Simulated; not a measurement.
## LaBi2Au: what a change of scf.occupations.width, scf.occupations.method does

Level of theory: PBEsol, no spin polarisation, scalar-relativistic; plane waves to 420 eV (PAW set soft_2), k-mesh 8×8×4. These are the settings of the reference run.

Cell:

```
CELL_PARAMETERS angstrom
4.66350 0.00000 0.00000
0.00000 4.66350 0.00000
0.00000 0.00000 9.91741
ATOMIC_POSITIONS crystal
La 0.50000 0.00000 0.26587
La 0.00000 0.50000 0.73413
Au 0.00000 0.00000 0.50000
Au 0.50000 0.50000 0.50000
Bi 0.00000 0.00000 0.00000
Bi 0.50000 0.50000 0.00000
Bi 0.50000 0.00000 0.68508
Bi 0.00000 0.50000 0.31492
```

The reference run of this cell is solved again as a single point with these keys changed:

| key | reference run | changed run |
| --- | --- | --- |
| scf.occupations.width | 0.05 | not typed |
| scf.occupations.method | gaussian | tetrahedron |

Question: Does this change matter?

Answer: 

```
                                    quantity  reference run  changed run
energy, changed less reference (meV an atom)              0          0.0
                              pressure (GPa)            0.0          0.0
                        largest force (eV/Å)           0.00         0.03
                        gap on the mesh (eV)           0.00         0.00
```

The results hardly move, so these settings together matter little here. It took 8 iterations from the trained starting density.

Caveats: a single point, atoms not relaxed again; the program warns that forces and stress by tetrahedra needn't match the slope of the energy.

Cost: of two timed runs behind this (inputs of 8 atoms), the shorter took 5.5 s of wall time and the longer 41 s, on 8 threads of Arm Neoverse V1. Of these: PBEsol cell relaxation, 41 s. Launch command: `dft run input.yaml --threads 8 --pin off --max-ram 14336MiB --backend cpu --events-out ev --progress --plain --runs-dir out`. The hosts were shared with other jobs. The program was a development build.
